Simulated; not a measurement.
Ordered cells of Hg(Se,Te) on the zincblende lattice and the end members HgSe and HgTe in the same lattice type (29.58 and 35.58 Å³ an atom), all relaxed with r2SCAN in a plane-wave code; x is the share of Te. The cells were built from prototypes, so some may not be known phases; spin polarisation is off.

Hg2TeSe (R3m, 4 atoms):
```
CELL_PARAMETERS angstrom
2.25837 1.30387 7.36234
-2.25837 1.30387 7.36234
0.00000 -2.60774 7.36234
ATOMIC_POSITIONS crystal
Se 0.99952 0.99952 0.99952
Te 0.50081 0.50081 0.50081
Hg 0.62938 0.62938 0.62938
Hg 0.12029 0.12029 0.12029
```

Hg2TeSe (P-4m2, 4 atoms):
```
CELL_PARAMETERS angstrom
4.52172 0.00000 0.00000
0.00000 4.52172 0.00000
0.00000 0.00000 6.35617
ATOMIC_POSITIONS crystal
Se 0.00000 0.00000 0.00000
Hg 0.00000 0.50000 0.76546
Te 0.50000 0.50000 0.50000
Hg 0.50000 0.00000 0.23454
```

```csv
cell,x,energy above the end members (meV/atom),volume against the straight line (%)
"Hg2TeSe (R3m, 4 atoms)",0.500,+15,-0.2
"Hg2TeSe (P-4m2, 4 atoms)",0.500,+10,-0.3
```
The energies are static r2SCAN values for these orderings, counted from the weighted end members.

Timing: 16 timed runs behind this (inputs of 2 to 4 atoms) took 2.2 to 93 s of wall time each (median 15 s), on 2 to 4 threads of Arm Neoverse V1 or Intel Xeon Platinum 8259CL (Skylake/Cascade Lake), where recorded. Some hosts were shared with other jobs. The program was a development build.
